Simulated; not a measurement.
Input

```yaml
crystal:
  lattice:
    - [-1.8092120282, 1.8092120282, 1.8092120282]
    - [1.8092120282, -1.8092120282, 1.8092120282]
    - [1.8092120282, 1.8092120282, -1.8092120282]
  atoms:
    - { symbol: Mg, position: [0.0, 0.0, 0.0] }
hamiltonian:
  xc: rpbe
  pseudopotentials:
    kind: paw
    paw:
      Mg: "pseudopotentials/Mg.paw"
basis:
  ecutwfc: 420
  fft_grid_basis: typed
kpoints:
  mp_grid: { grid: [20, 20, 20], shift: [0, 0, 0] }
magnetization:
  spin_polarized: false
scf:
  occupations: { method: fermi_dirac, width: 0.1 }
```

and its output:

```
Engine: dft, aarch64-unknown-linux-gnu
Pseudopotentials: kind: paw
Pseudopotential: Mg, paw, valence charge 10, recommended cutoff 420 eV (normal) 
Functional definition: RPBE
  parameter kappa = 0.804
  parameter beta = 0.06672455060314922
  exchange = rpbe_x(kappa = kappa, mu = beta*pi^2/3)
  correlation = pbe_c(beta = beta)
Crystal: 1 atoms, lattice volume = 23.688 Å³
Basis set: ecut = 420 eV, 459 PW (Γ)
Bands: 9, of which v1, the nominal top of the filled ones, is band 5 counted from 1 (4 counted from 0)
Symmetry: 48 space group operations
Space group: Im-3m (ITA 229), of the structure as read, at distance tolerance 2.9e-5 Å
k-points: 256 of 8000
Non-local potential: Mg, projectors of the file, l = 0: 3, l = 1: 2, l = 2: 1
PAW form: soft (Blöchl's): semilocal exchange-correlation on the pseudo side does not see the compensation charge
PAW frozen core: Mg, regenerated for the run's functional, and the local potential with it (the file was generated under x = pbe(κ = 0.804, μ = 0.2195149727645171), c = pbe(β = 0.06672455060314922))
PAW one-centre angular grid: Mg, 110 points (default); XC on 64 Gauss nodes
Initial density: superposition of atomic densities (neutral atoms: chi_scale 0, normalization atom), corrected by the library's trained network
Initial wavefunctions: pseudopotential atomic-orbital guess
Functional: x = rpbe, c = pbe(β = 0.06672455060314922)
SCF iter   1: F=—  HF=-1926.600881 eV  |F-HF|=—  |Δ(HF+E_count)|=         —  Δρ=2.51e-3  dr2=5.40e-4  ethr=1.77e-3  ⟨swp⟩=5.5  Hψ=16089  notcnv=0
SCF iter   2: F=—  HF=-1926.600660 eV  |F-HF|=—  |Δ(HF+E_count)|=   2.20e-4  Δρ=7.17e-4  dr2=7.76e-5  ethr=5.40e-6  ⟨swp⟩=2.0  Hψ=5607  notcnv=0
SCF iter   3: F=—  HF=-1926.600693 eV  |F-HF|=—  |Δ(HF+E_count)|=   3.21e-5  Δρ=1.86e-4  dr2=6.77e-6  ethr=7.76e-7  ⟨swp⟩=2.0  Hψ=3582  notcnv=0
iter 4 did not close the SCF: its close was put off for the readings that it lacked (scf_convergence_deferred on its scf_iter line)
SCF iter   4: F=-1926.600698 eV  HF=-1926.600698 eV  |F-HF|=1.25e-8  |Δ(HF+E_count)|=   5.32e-6  Δρ=1.13e-5  dr2=6.42e-9  ethr=6.77e-8  ⟨swp⟩=2.8  Hψ=3591  notcnv=0
iter 5 did not close the SCF: its close was put off for the readings that it lacked (scf_convergence_deferred on its scf_iter line)
SCF iter   5: F=-1926.600698 eV  HF=-1926.600698 eV  |F-HF|=1.23e-11  |Δ(HF+E_count)|=   3.59e-9  Δρ=8.03e-7  dr2=6.96e-11  ethr=6.42e-11  ⟨swp⟩=2.0  Hψ=3638  notcnv=0
SCF iter   6: F=-1926.600698 eV  HF=-1926.600698 eV  |F-HF|=1.82e-12  |Δ(HF+E_count)|=  3.30e-11  Δρ=1.01e-7  dr2=7.51e-13  ethr=1.00e-12  ⟨swp⟩=1.0  Hψ=6921  notcnv=0
SCF 1 converged in 6 iterations: F = -1926.600698 eV  dr2 = 7.51e-13
SCF converged after 6 iterations
Free energy (F): -1926.600698 eV
Harris-Foulkes:  -1926.600698 eV  (|F-HF|=1.82e-12)
Internal energy: -1926.586991 eV  (E = F + TS)
E sigma→0 (E₀):  -1926.593844 eV
Entropy (-TS):   -0.013707 eV (-13.707 meV/atom)
Fermi energy:    5.547528 eV
--- Per-component energies (eV) ---
  E_band       = -359.636971
  E_kinetic    = 74.444601
  E_local      = -1632.342015  (includes V_loc(G=0)·N_el)
  E_nonlocal   = 95.619131
  E_hartree    = 583.308781
  E_xc         = -28.338618
  E_vxc        = -36.401392  (∫ρ·V_xc dr)
  E_paw        = -295.130464  (= ΣΔE_a)
  E_vpaw       = -27.574815  (= ΣTr[D̂ρ^β])
  E_aug_tail   = -0.000005  (compensation charges beyond the density's cutoff)
  E_ewald      = -724.122859
  E_core_change = -0.025542  (= ΣΔE_core)
  E_smearing   = -0.013707  (= −TS)
  E_closure    = 0.000000  (closes the sum)
  Σ components = -1926.600698   (vs F -1926.600698, Δ=0.00e0)
```

Time and hardware: the run behind this took 1.5 s on 2 threads of Arm Neoverse V1. The host was shared with other jobs. The program was a development build.
